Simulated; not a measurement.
**Structure search: one Rb2PdC2 candidate**

Level of theory: DFT PBE, scalar-relativistic, plane waves, PAW. Cutoff 420 eV, Gaussian smearing, Γ-centred meshes. Cell and atoms relax first on a coarse mesh, the cell is then made exact in the group found at 0.06 to 0.08 Å, and last on a converged mesh; the steps can't lower the symmetry of their start. No spin polarisation.

The cell of Rb2PdC2 is invented: random cell by space group and Wyckoff sites (Cmcm, No. 63). Lengths were set from tabulated atomic sizes, so they are only a guess.

```cif
data_structure
_symmetry_space_group_name_H-M 'P 1'
_symmetry_Int_Tables_number 1
_cell_length_a 4.4661
_cell_length_b 4.4661
_cell_length_c 12.4393
_cell_angle_alpha 90.000
_cell_angle_beta 90.000
_cell_angle_gamma 90.470
_cell_volume 248.11
loop_
_atom_site_label
_atom_site_type_symbol
_atom_site_fract_x
_atom_site_fract_y
_atom_site_fract_z
_atom_site_occupancy
Rb1 Rb 0.50000 0.50000 0.00000 1
Rb2 Rb 0.50000 0.50000 0.50000 1
Rb3 Rb 0.14576 0.85424 0.25000 1
Rb4 Rb 0.85424 0.14576 0.75000 1
Pd1 Pd 0.00000 0.00000 0.00000 1
Pd2 Pd 0.00000 0.00000 0.50000 1
C1 C 0.75422 0.24578 0.34518 1
C2 C 0.24578 0.75422 0.84518 1
C3 C 0.75422 0.24578 0.15482 1
C4 C 0.24578 0.75422 0.65482 1
```

Energies over the elements count from the elements' standard structures at the same level, with no fitted energy shifts.

Task: Describe the relaxed structure.

Result: The symmetry stays Cmcm (No. 63). The volume per atom grows by 22.8 %, from 24.8 to 30.5 Å³. The shortest distance goes from 2.37 Å (C–C) to 1.27 Å (C–C). The end is written in a standard setting, so origin, axes and order of atoms can differ from the start's. Conventional cell: a = 6.048 Å, b = 9.778 Å, c = 10.305 Å. Rb on a site of symmetry 2/m has 2 Pd at 3.02 Å, 2 Rb at 3.61 Å, 4 C at 3.64 Å and 4 C at 4.45 Å; around Rb on a site of symmetry m2m lie 2 C at 3.00 Å, 2 Pd at 3.49 Å, 2 Rb at 3.61 Å and 4 C at 3.66 Å; around Pd lie 2 C at 2.02 Å, 2 Rb at 3.02 Å, 2 C at 3.26 Å and 2 Rb at 3.49 Å; around C lie 1 C at 1.27 Å, 1 Pd at 2.02 Å, 1 Rb at 3.00 Å, 1 Pd at 3.26 Å and 4 Rb at 3.64–3.66 Å.

```
Rb Pd C
1.0
     3.02424   -4.88885    0.00000
     3.02424    4.88885    0.00000
     0.00000    0.00000   10.30463
Rb Pd C
4 2 4
Direct
  0.50000 0.50000 0.00000
  0.50000 0.50000 0.50000
  0.24128 0.75872 0.25000
  0.75872 0.24128 0.75000
  0.00000 0.00000 0.00000
  0.00000 0.00000 0.50000
  0.94166 0.05834 0.31178
  0.05834 0.94166 0.81178
  0.94166 0.05834 0.18822
  0.05834 0.94166 0.68822
```

Task: Give its energy and gap.

Result:

| Item | Value |
| --- | --- |
| Energy over the elements | +0.188 eV/atom |
| Gap on the 6×6×4 mesh of the 10-atom cell | 1.35 eV |

It can't be a ground state, since the elements alone are lower.

The last run used Gaussian smearing of 0.02 eV. Kohn–Sham gaps at this level usually fall short of measured ones. The reference form of C is held partly by dispersion forces, which this level lacks. A structure relaxed within its symmetry needn't be a true minimum. Another cell of the same search, in P-3m1, lies 161 meV/atom lower, so this cell isn't the stable form at this level.

Run times: 4 of the runs behind this (PBE cell relaxation; inputs of 5 to 10 atoms) needed 9 s to 1.8 min of wall time each, on one thread of AMD EPYC 9R45 (Zen 5). Launch command: `dft run input.yaml --threads 1 --pin off --max-ram 2560MiB --backend cpu --events-out ev --progress --plain --runs-dir out`. The hosts were shared, so the times are rough. The program was a development build.
